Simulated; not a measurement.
LaF3 (Na3As-type structure)

The computed numbers are results of r²SCAN, scalar-relativistic (no spin polarisation) in a plane-wave PAW code at 500 eV, Γ-centred 6×6×4 mesh, 0.05 eV Gaussian smearing. The datasets are the program's generated set soft_2.

```
CELL_PARAMETERS angstrom
4.15906 0.00000 0.00000
-2.07953 3.60185 0.00000
0.00000 0.00000 7.34099
ATOMIC_POSITIONS crystal
La 0.33333 0.66667 0.25000
La 0.66667 0.33333 0.75000
F 0.00000 0.00000 0.25000
F 0.00000 0.00000 0.75000
F 0.33333 0.66667 0.91996
F 0.66667 0.33333 0.41996
F 0.66667 0.33333 0.08004
F 0.33333 0.66667 0.58004
```

The start was a prototype's sites filled with these elements; the Crystallography Open Database holds the compound in this structure.

Elastic constants come from the stress of slightly strained cells with relaxed atoms, in GPa, Voigt order xx, yy, zz, yz, xz, xy in the Cartesian frame of the vectors above.

```
177 125  60   0   0   0
125 177  60   0   0   0
 60  60 250   0   0   0
  0   0   0  27   0   0
  0   0   0   0  27   0
  0   0   0   0   0  26
```

Q: Is the crystal mechanically stable, and what are its polycrystalline moduli?

A: Stable against homogeneous strain: the smallest eigenvalue of the tensor is 26 GPa. Hill averages: K = 122 GPa, G = 35 GPa, E = 96 GPa, ν = 0.37.

The equation of state, an independent route, gives B0 = 122 GPa; its match is the Reuss value, 122 GPa, which holds for uniform pressure.

Run time: 120 s on 4 threads of Intel(R) Xeon(R) 6975P-C (Granite Rapids), with other jobs on the host, peak memory 0.86 GiB.

 Scalar-relativistic only: spin–orbit splittings of the heavy atoms' levels are missing.
